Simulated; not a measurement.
# CdO: energy and pressure over a range of volumes

How stiff is CdO, and at what volume does the pressure vanish? The cell is scaled evenly, atoms carried along, and solved with LAPW, PAW and all-electron datasets made for the crystal.

Method: DFT PBE, scalar-relativistic.

### Step 1. The starting structure

The structure is cubic, space group Pm-3m (No. 221). Conventional cell: a = 2.933 Å, b = 2.933 Å, c = 2.933 Å, α = 90.00°, β = 90.00°, γ = 90.00°. Cd (site symmetry m-3m) has 8 O at 2.54 Å as nearest neighbours. O (site symmetry m-3m) has 8 Cd at 2.54 Å as nearest neighbours.

As a file:

```cif
data_structure
_symmetry_space_group_name_H-M 'P 1'
_symmetry_Int_Tables_number 1
_cell_length_a 2.9325
_cell_length_b 2.9325
_cell_length_c 2.9325
_cell_angle_alpha 90.000
_cell_angle_beta 90.000
_cell_angle_gamma 90.000
_cell_volume 25.22
loop_
_atom_site_label
_atom_site_type_symbol
_atom_site_fract_x
_atom_site_fract_y
_atom_site_fract_z
_atom_site_occupancy
Cd1 Cd 0.00000 0.00000 0.00000 1
O1 O 0.50000 0.50000 0.50000 1
```

The structure (CsCl type) was typed from a prototype and relaxed by PAW; whether it is the ground state wasn't tested.

Atoms are numbered in the order of the input: Cd1, O2.

### Step 2. Volume × 0.96, LAPW

Contents of input.yaml:

```yaml
crystal:
  lattice:
    - [2.8929001668, 0.0, 0.0]
    - [0.0, 2.8929001668, 0.0]
    - [0.0, 0.0, 2.8929001668]
  atoms:
    - { symbol: Cd, position: [0.0, 0.0, 0.0] }
    - { symbol: O, position: [0.5, 0.5, 0.5] }
kpoints:
  mp_grid: { grid: [13, 13, 13] }
scf:
  occupations: { method: fermi_dirac, width: 0.03 }
hamiltonian:
  xc: pbe
  pseudopotentials: { kind: all_electron, lapw: { basis_error: 0.00025 } }
output:
  forces: true
  stress: true
  eigenvalues: true
```

Started as:

```bash
$ dft run input.yaml --threads 1 --pin off --max-ram 2048MiB --backend cpu --events-out ev --progress --plain --runs-dir out
```

Log, cut to the lines that bear on the results:

```text
LAPW: plane waves up to 8.992 Å⁻¹, error target 2.5e-4 eV per atom; small_component_spin mean_spin; O in spheres of 1.126 Å, 6 of its electrons in bands, Dirac shells []; Cd in spheres of 1.380 Å, 30 of its electrons in bands, Dirac shells []
[...]
Pseudopotentials: kind: all_electron
Pseudopotential: Cd, LAPW, valence charge 30, Koelling and Harmon's equation, gaussian nucleus
Pseudopotential: O, LAPW, valence charge 6, Koelling and Harmon's equation, gaussian nucleus
Functional definition: PBE
[...]
Crystal: 2 atoms, lattice volume = 24.210 Å³
Basis set: ecut = 308.06327520295656 eV, 305 PW (Γ), exchange–correlation at level 2
Bands: 22, of which v1, the nominal top of the filled ones, is band 18 counted from 1 (17 counted from 0)
Symmetry: 48 space group operations
Space group: Pm-3m (ITA 221), of the structure as read, at distance tolerance 2.9e-5 Å
k-points: 84 of 2197
[...]
SCF iter   1: F=—  HF=-154284.567909 eV  |F-HF|=—  |Δ(HF+E_count)|=         —  Δρ=9.51e-2  dr2=3.27e0  ethr=9.09e-3  ⟨swp⟩=2.0  Hψ=11018  notcnv=0
[...]
the basis was enlarged: its passes take 421.8 KiB over the memory plan, 1 of 1 planned eigensolver slots
[...]
SCF iter   7: F=-154282.560270 eV  HF=-154282.560270 eV  |F-HF|=4.45e-8  |Δ(HF+E_count)|=   3.68e-6  Δρ=1.05e-5  dr2=9.28e-9  ethr=1.85e-8  ⟨swp⟩=2.0  Hψ=5379  notcnv=0
[...]
SCF converged after 7 iterations
Free energy (F): -154282.560270 eV
[...]
E sigma→0 (E₀):  -154282.559957 eV
Entropy (-TS):   -0.000625 eV (-0.313 meV/atom)
Fermi energy:    15.226252 eV
[...]
--- Forces (eV/Å), atoms counted from 1 ---
  atom   1  Cd    -0.00000000    -0.00000000     0.00000000
  atom   2  O      0.00000000    -0.00000000    -0.00000000
[...]
--- Stress (GPa, compression-positive) ---
        5.758408       0.000000       0.000000
        0.000000       5.758408       0.000000
        0.000000       0.000000       5.758408
  P = ⅓ Tr σ = 5.7584 GPa (57.584 kbar)
--- Band table (eV; the first three rows and the last of 84) ---
  k-point 0: bands = ["-373.3549", "-373.3549", "-373.3450", "-373.3450", "-373.3450", "-86.0341", "-47.0944", "-47.0944", "-47.0944", "-2.2145", "6.8801", "6.8801", "8.5554", "8.5554", "8.5554", "13.7608", "14.0757", "14.0757", "14.0757", "29.5554", "29.5554", "31.4212"]
[...]
```

Wall time 14 s (1 thread of Arm Neoverse V2, shared host); peak memory 0.42 GiB.

Read from it: pressure 5.76 GPa; no gap.

### Step 3. Volume × 0.96, PAW

input.yaml: that of step 2 with these lines changed.

```diff
@@ -14,3 +14,3 @@
   xc: pbe
-  pseudopotentials: { kind: all_electron, lapw: { basis_error: 0.00025 } }
+  pseudopotentials: { kind: paw }
 output:
@@ -19 +19,6 @@
   eigenvalues: true
+  efg: { contact_densities: true }
+  write_density: true
+  write_potential: true
+  elf: true
+  volumetric_format: npy
```

Started as:

```bash
$ dft run input.yaml --threads 1 --pin off --max-ram 2048MiB --backend cpu --events-out ev --progress --plain --runs-dir out
```

Log, cut to the lines that bear on the results:

```text
Cd: output.efg is read without spin–orbit coupling, which moves field gradients at and beside such atoms by some per cent and up to a factor of two; PAW files take it under magnetization.noncollinear and magnetization.spin_orbit
[...]
Pseudopotentials: kind: paw
Pseudopotential: Cd, paw, valence charge 20, recommended cutoff 420 eV (normal)
Pseudopotential: O, paw, valence charge 6, recommended cutoff 420 eV (normal)
[... 1 set-up line as earlier in the session ...]
[...]
Crystal: 2 atoms, lattice volume = 24.210 Å³
Basis set: ecut = 420 eV, 461 PW (Γ), exchange–correlation on 40×40×40 points (8 copies of the dense FFT grid, shifted against one another)
Bands: 17, of which v1, the nominal top of the filled ones, is band 13 counted from 1 (12 counted from 0)
[... 2 set-up lines as earlier in the session ...]
k-points: 84 of 2197
[...]
  atom   1  Cd    -0.00000000    -0.00000000     0.00000000
  atom   2  O      0.00000000    -0.00000000     0.00000000
[...]
--- Stress (GPa, compression-positive) ---
        5.791924       0.000000       0.000000
        0.000000       5.791924       0.000000
        0.000000       0.000000       5.791924
  P = ⅓ Tr σ = 5.7919 GPa (57.919 kbar)
--- PAW observables at the nuclei: V_zz in 10²¹ V/m², potentials from the cell's mean, atoms counted from 1 ---
  atom   1  Cd V_zz =    +0.000000   η = 0.0000   by run symmetry: forbidden
            electrostatic potential = -7711.696347 V   contact ρ = 1035869.785545 e/Å³
  atom   2  O  V_zz =    +0.000000   η = 0.0000   by run symmetry: forbidden
            electrostatic potential = -630.537394 V   contact ρ = 2161.321580 e/Å³
--- Band table (eV; the first three rows and the last of 84) ---
  k-point 0: bands = ["-87.0711", "-48.1329", "-48.1329", "-48.1329", "-3.2638", "5.8360", "5.8360", "7.5127", "7.5127", "7.5127", "12.7119", "13.0276", "13.0276", "13.0276", "28.5160", "28.5160", "30.3549"]
[...]
```

Run time: 2.9 s. Hardware: 1 thread of Arm Neoverse V2, shared host; peak memory 0.33 GiB.

This run gives: pressure 5.79 GPa; no gap.

### Step 4. Volume × 0.96, crystal datasets

input.yaml: that of step 3 with these lines changed.

```diff
@@ -14,3 +14,3 @@
   xc: pbe
-  pseudopotentials: { kind: paw }
+  pseudopotentials: { kind: all_electron, datasets: crystal }
 output:
@@ -20,5 +20 @@
   efg: { contact_densities: true }
-  write_density: true
-  write_potential: true
-  elf: true
-  volumetric_format: npy
```

Started as:

```bash
$ dft run input.yaml --threads 1 --pin off --max-ram 2048MiB --backend cpu --events-out ev --progress --plain --runs-dir out
```

Log, cut to the lines that bear on the results:

```text
[...]
Cd: output.efg is read without spin–orbit coupling, which moves field gradients at and beside such atoms by some per cent and up to a factor of two; PAW files take it under magnetization.noncollinear and magnetization.spin_orbit
[...]
[... 1 set-up line as earlier in the session ...]
Pseudopotential: Cd, paw, valence charge 20, recommended cutoff 320 eV (normal), Koelling and Harmon's equation, gaussian nucleus
Pseudopotential: O, paw, valence charge 6, recommended cutoff 320 eV (normal), Koelling and Harmon's equation, gaussian nucleus
[... 1 set-up line as earlier in the session ...]
[...]
Crystal: 2 atoms, lattice volume = 24.210 Å³
Basis set: ecut = 320 eV, 305 PW (Γ), exchange–correlation on 36×36×36 points (8 copies of the dense FFT grid, shifted against one another)
Bands: 13, of which v1, the nominal top of the filled ones, is band 9 counted from 1 (8 counted from 0)
[... 1 set-up line as earlier in the session ...]
[...]
  atom   1  Cd    -0.00000000     0.00000000    -0.00000000
  atom   2  O      0.00000000    -0.00000000     0.00000000
[...]
--- Stress (GPa, compression-positive) ---
        5.759235      -0.000000      -0.000000
       -0.000000       5.759235       0.000000
       -0.000000       0.000000       5.759235
  P = ⅓ Tr σ = 5.7592 GPa (57.592 kbar)
  It holds what live shells' own plane waves past their cutoff add
--- PAW observables at the nuclei: V_zz in 10²¹ V/m², potentials from the cell's mean, atoms counted from 1 ---
  atom   1  Cd V_zz =    +0.000000   η = 0.0000   by run symmetry: forbidden
            electrostatic potential = -7711.555063 V   contact ρ = 1035850.279960 e/Å³
  atom   2  O  V_zz =    +0.000000   η = 0.0000   by run symmetry: forbidden
            electrostatic potential = -630.581244 V   contact ρ = 2161.847149 e/Å³
--- Band table (eV; the first three rows and the last of 84) ---
  k-point 0: bands = ["-2.2147", "6.8804", "6.8804", "8.5556", "8.5556", "8.5556", "13.7607", "14.0756", "14.0756", "14.0756", "29.5554"]
[...]
```

It took 7.8 s on 1 thread of Arm Neoverse V2, shared host; peak memory 0.51 GiB.

Result: pressure 5.76 GPa; no gap.

### Step 5. Volume × 0.98, LAPW

Contents of input.yaml:

```yaml
crystal:
  lattice:
    - [2.9128518329, 0.0, 0.0]
    - [0.0, 2.9128518329, 0.0]
    - [0.0, 0.0, 2.9128518329]
  atoms:
    - { symbol: Cd, position: [0.0, 0.0, 0.0] }
    - { symbol: O, position: [0.5, 0.5, 0.5] }
kpoints:
  mp_grid: { grid: [13, 13, 13] }
scf:
  occupations: { method: fermi_dirac, width: 0.03 }
hamiltonian:
  xc: pbe
  pseudopotentials: { kind: all_electron, lapw: { basis_error: 0.00025 } }
output:
  forces: true
  stress: true
  eigenvalues: true
```

Started as:

```bash
$ dft run input.yaml --threads 1 --pin off --max-ram 2048MiB --backend cpu --events-out ev --progress --plain --runs-dir out
```

Log, cut to the lines that bear on the results:

```text
LAPW: plane waves up to 8.925 Å⁻¹, error target 2.5e-4 eV per atom; small_component_spin mean_spin; O in spheres of 1.134 Å, 6 of its electrons in bands, Dirac shells []; Cd in spheres of 1.389 Å, 30 of its electrons in bands, Dirac shells []
[...]
[... 4 set-up lines as earlier in the session ...]
[...]
Crystal: 2 atoms, lattice volume = 24.715 Å³
Basis set: ecut = 303.4865055239065 eV, 305 PW (Γ), exchange–correlation at level 2
Bands: 22, of which v1, the nominal top of the filled ones, is band 18 counted from 1 (17 counted from 0)
[... 2 set-up lines as earlier in the session ...]
k-points: 84 of 2197
[...]
the basis was enlarged: its passes take 421.8 KiB over the memory plan, 1 of 1 planned eigensolver slots
[...]
SCF iter   7: F=-154282.573475 eV  HF=-154282.573475 eV  |F-HF|=2.24e-8  |Δ(HF+E_count)|=   3.90e-6  Δρ=1.04e-5  dr2=1.19e-8  ethr=1.23e-8  ⟨swp⟩=2.4  Hψ=5424  notcnv=0
[...]
SCF converged after 7 iterations
Free energy (F): -154282.573475 eV
[...]
E sigma→0 (E₀):  -154282.573150 eV
Entropy (-TS):   -0.000651 eV (-0.326 meV/atom)
Fermi energy:    14.790886 eV
[...]
--- Forces (eV/Å), atoms counted from 1 ---
  atom   1  Cd    -0.00000000     0.00000000    -0.00000000
  atom   2  O      0.00000000     0.00000000     0.00000000
[...]
--- Stress (GPa, compression-positive) ---
        2.691787       0.000000       0.000000
        0.000000       2.691787       0.000000
        0.000000       0.000000       2.691787
  P = ⅓ Tr σ = 2.6918 GPa (26.918 kbar)
--- Band table (eV; the first three rows and the last of 84) ---
[... band rows left out ...]
[...]
```

Wall time 14 s (1 thread of Arm Neoverse V2, shared host); peak memory 0.42 GiB.

This run gives: pressure 2.69 GPa; no gap.

### Step 6. Volume × 0.98, PAW

input.yaml: that of step 5 with these lines changed.

```diff
@@ -14,3 +14,3 @@
   xc: pbe
-  pseudopotentials: { kind: all_electron, lapw: { basis_error: 0.00025 } }
+  pseudopotentials: { kind: paw }
 output:
@@ -19 +19,6 @@
   eigenvalues: true
+  efg: { contact_densities: true }
+  write_density: true
+  write_potential: true
+  elf: true
+  volumetric_format: npy
```

Started as:

```bash
$ dft run input.yaml --threads 1 --pin off --max-ram 2048MiB --backend cpu --events-out ev --progress --plain --runs-dir out
```

Log, cut to the lines that bear on the results:

```text
Cd: output.efg is read without spin–orbit coupling, which moves field gradients at and beside such atoms by some per cent and up to a factor of two; PAW files take it under magnetization.noncollinear and magnetization.spin_orbit
[...]
[... 4 set-up lines as earlier in the session ...]
[...]
Crystal: 2 atoms, lattice volume = 24.715 Å³
Basis set: ecut = 420 eV, 461 PW (Γ), exchange–correlation on 40×40×40 points (8 copies of the dense FFT grid, shifted against one another)
Bands: 17, of which v1, the nominal top of the filled ones, is band 13 counted from 1 (12 counted from 0)
[... 2 set-up lines as earlier in the session ...]
k-points: 84 of 2197
[...]
  atom   1  Cd    -0.00000000     0.00000000     0.00000000
  atom   2  O      0.00000000     0.00000000     0.00000000
[...]
--- Stress (GPa, compression-positive) ---
        2.718742       0.000000       0.000000
        0.000000       2.718742       0.000000
        0.000000       0.000000       2.718742
  P = ⅓ Tr σ = 2.7187 GPa (27.187 kbar)
--- PAW observables at the nuclei: V_zz in 10²¹ V/m², potentials from the cell's mean, atoms counted from 1 ---
  atom   1  Cd V_zz =    -0.000000   η = 0.0000   by run symmetry: forbidden
            electrostatic potential = -7711.242487 V   contact ρ = 1035869.603098 e/Å³
  atom   2  O  V_zz =    -0.000000   η = 0.0000   by run symmetry: forbidden
            electrostatic potential = -630.096136 V   contact ρ = 2161.440214 e/Å³
--- Band table (eV; the first three rows and the last of 84) ---
  k-point 0: bands = ["-87.4831", "-48.5455", "-48.5455", "-48.5455", "-3.5461", "5.4821", "5.4821", "7.0872", "7.0872", "7.0872", "12.2278", "12.6615", "12.6615", "12.6615", "27.9691", "27.9691", "29.6882"]
[...]
```

It took 3 s on 1 thread of Arm Neoverse V2, shared host; peak memory 0.34 GiB.

This run gives: pressure 2.72 GPa; no gap.

[end of part 1 of 2]
